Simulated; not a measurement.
# Ga2Se3: the cost of one run

Method: DFT, PBE, plane-wave PAW, default files, scalar-relativistic, frozen cores, as far as a step names no other.

1 further run of the same task is left out (it didn't finish).

## 1. The starting structure

The structure is monoclinic, space group Cc (No. 9). The conventional cell has a = 6.660 Å, b = 11.650 Å, c = 6.660 Å, α = 90.00°, β = 108.12°, γ = 90.00°. Around Ga (site symmetry 1) lie 4 Se at 2.32 to 2.47 Å. Ga (site symmetry 1) has 4 Se at 2.34 to 2.48 Å as nearest neighbours. Se (site symmetry 1) has 3 Ga at 2.47 Å as nearest neighbours. Se (site symmetry 1) has 3 Ga at 2.42 to 2.48 Å as nearest neighbours. Se (site symmetry 1) is surrounded by 2 Ga at 2.32 to 2.34 Å.

Structure file:

```cif
data_structure
_symmetry_space_group_name_H-M 'P 1'
_symmetry_Int_Tables_number 1
_cell_length_a 6.7097
_cell_length_b 6.7097
_cell_length_c 6.6600
_cell_angle_alpha 98.879
_cell_angle_beta 98.879
_cell_angle_gamma 120.489
_cell_volume 245.56
loop_
_atom_site_label
_atom_site_type_symbol
_atom_site_fract_x
_atom_site_fract_y
_atom_site_fract_z
_atom_site_occupancy
Ga1 Ga 0.21310 0.72670 0.99670 1
Ga2 Ga 0.72670 0.21310 0.49670 1
Ga3 Ga 0.57980 0.42020 0.00000 1
Ga4 Ga 0.42020 0.57980 0.50000 1
Se1 Se 0.61610 0.10170 0.10730 1
Se2 Se 0.10170 0.61610 0.60730 1
Se3 Se 0.25040 0.41400 0.11160 1
Se4 Se 0.41400 0.25040 0.61160 1
Se5 Se 0.94810 0.78950 0.13680 1
Se6 Se 0.78950 0.94810 0.63680 1
```

The earlier run gave: gap on the mesh 1.20 eV, largest force 0.485 eV/Å, pressure 3.0 GPa.

Like atoms gathered into sites:

| site | atoms | first shell | V_zz (10²¹ V/m²) | η | C_Q (MHz) |
| --- | --- | --- | --- | --- | --- |
| Ga1 | 1, 2 | 4 Se at 2.32–2.47 Å | -5.33 | 0.19 | -13.8 (⁷¹Ga) |
| Ga3 | 3, 4 | 4 Se at 2.34–2.48 Å | -4.90 | 0.21 | -12.7 (⁷¹Ga) |
| Se5 | 5, 6 | 3 Ga at 2.47 Å | -18.35 | 0.06 | – |
| Se7 | 7, 8 | 3 Ga at 2.42–2.48 Å | -16.31 | 0.07 | – |
| Se9 | 9, 10 | 2 Ga at 2.32–2.34 Å, angle 104° | -31.5 | 0.44 | – |

C_Q = eQV_zz/h, which is 24.18 MHz for Q = 1 b and V_zz = 10²¹ V/m²; η = (V_xx − V_yy)/V_zz. Nuclear quadrupole moments: year-2017 set (Pyykkö). A dash under C_Q marks elements without a common quadrupolar isotope.

## 2. Z stretched by +3 %, ions relaxed

Input file input.yaml:

```yaml
crystal:
  lattice:
    - [3.33, -5.825, 0.0]
    - [3.33, 5.825, 0.0]
    - [-2.07131, 0.0, 6.5196013]
  atoms:
    - { symbol: Ga, position: [0.2177988769, 0.7226140849, 0.9951766877] }
    - { symbol: Ga, position: [0.7226140849, 0.2177988769, 0.4951766877] }
    - { symbol: Ga, position: [0.5860671439, 0.4147982431, -0.0016750574] }
    - { symbol: Ga, position: [0.4147982431, 0.5860671439, 0.4983249426] }
    - { symbol: Se, position: [0.6241683379, 0.0965786246, 0.1060060059] }
    - { symbol: Se, position: [0.0965786246, 0.6241683379, 0.6060060059] }
    - { symbol: Se, position: [0.2494954767, 0.406168705, 0.1119618261] }
    - { symbol: Se, position: [0.406168705, 0.2494954767, 0.6119618261] }
    - { symbol: Se, position: [0.9510548999, 0.7908556071, 0.1409305377] }
    - { symbol: Se, position: [0.7908556071, 0.9510548999, 0.6409305377] }
kpoints:
  mp_grid: { grid: [8, 8, 7] }
scf:
  occupations: { method: fermi_dirac, width: 0.02 }
hamiltonian:
  xc: pbe
  pseudopotentials: { kind: paw, frozen_core: stored }
output:
  forces: true
  stress: true
  populations: true
  efg: { quadrupole_moments_barn: { Ga: 0.107 } }
relax:
  f_tol: 0.02
  max_steps: 60
```

Run with:

```
$ dft run input.yaml --threads 4 --pin off --max-ram 8192MiB --backend cpu --events-out ev --progress --plain --runs-dir out
```

What time and memory should one allow on 4 threads of Intel Xeon 6975P-C (Granite Rapids), shared host?

About 99 s, with a peak of 2.6 GiB.
